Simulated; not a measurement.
All numbers below come from an electronic-structure code, DFT PBE, scalar-relativistic, plane waves, PAW. Cutoff 420 eV, Γ-centred meshes of about 0.25 Å⁻¹ or finer for metals and 0.3 Å⁻¹ for insulators (2π included), Gaussian smearing. No spin polarisation.

This relaxed SiP7 cell comes from a structure search over trial cells.

```cif
data_structure
_symmetry_space_group_name_H-M 'R3m:H'
_symmetry_Int_Tables_number 160
_cell_length_a 6.9264
_cell_length_b 6.9264
_cell_length_c 9.5795
_cell_angle_alpha 90.000
_cell_angle_beta 90.000
_cell_angle_gamma 120.000
_cell_volume 398.00
loop_
_atom_site_label
_atom_site_type_symbol
_atom_site_symmetry_multiplicity
_atom_site_Wyckoff_symbol
_atom_site_fract_x
_atom_site_fract_y
_atom_site_fract_z
_atom_site_occupancy
Si1 Si 3 a 0.33333 0.66667 0.68327 1
P1 P 9 b 0.49863 0.50137 0.00500 1
P2 P 3 a 0.33333 0.66667 0.21774 1
P3 P 9 b 0.16894 0.83106 0.88810 1
```

Question: Does it survive phonon and random-displacement tests?

Answer: As far as tested, yes. The phonons at Γ show no imaginary mode. (Phonon run: 6×6×6 k mesh, Gaussian smearing of 0.10 eV.) After random moves of the atoms it relaxes back. Other q points weren't tested. The optical modes at Γ run from 160 to 402 cm⁻¹. Around Si lie 3 P at 2.37 Å and 3 P at 2.78 Å; P on a site of symmetry m is surrounded by 3 P at 2.27–2.32 Å and 3 P at 2.84–2.90 Å; P on a site of symmetry 3m is surrounded by 3 P at 2.32 Å; P on a second site of symmetry m has 2 P at 2.27 Å, 1 Si at 2.37 Å, 1 Si at 2.78 Å and 2 P at 2.90 Å.

An odd number of electrons in the primitive cell allows no gap without spin; a larger cell or a magnetic state could open one. Phonons of metals hang on the k mesh and the smearing.

Wall-clock times, where recorded: PBE cell relaxation (8 atoms), 84 s on one thread; PBE phonon run, 1.9 min on 3 threads. They ran on Intel Xeon at 2.7 GHz. Launch command of the longer: `dft run input.yaml --threads 3 --pin off --max-ram 7680MiB --backend cpu --events-out ev --progress --plain --runs-dir out`. Each time covers all that its run computed. The hosts were shared with other jobs. The program was a development build.
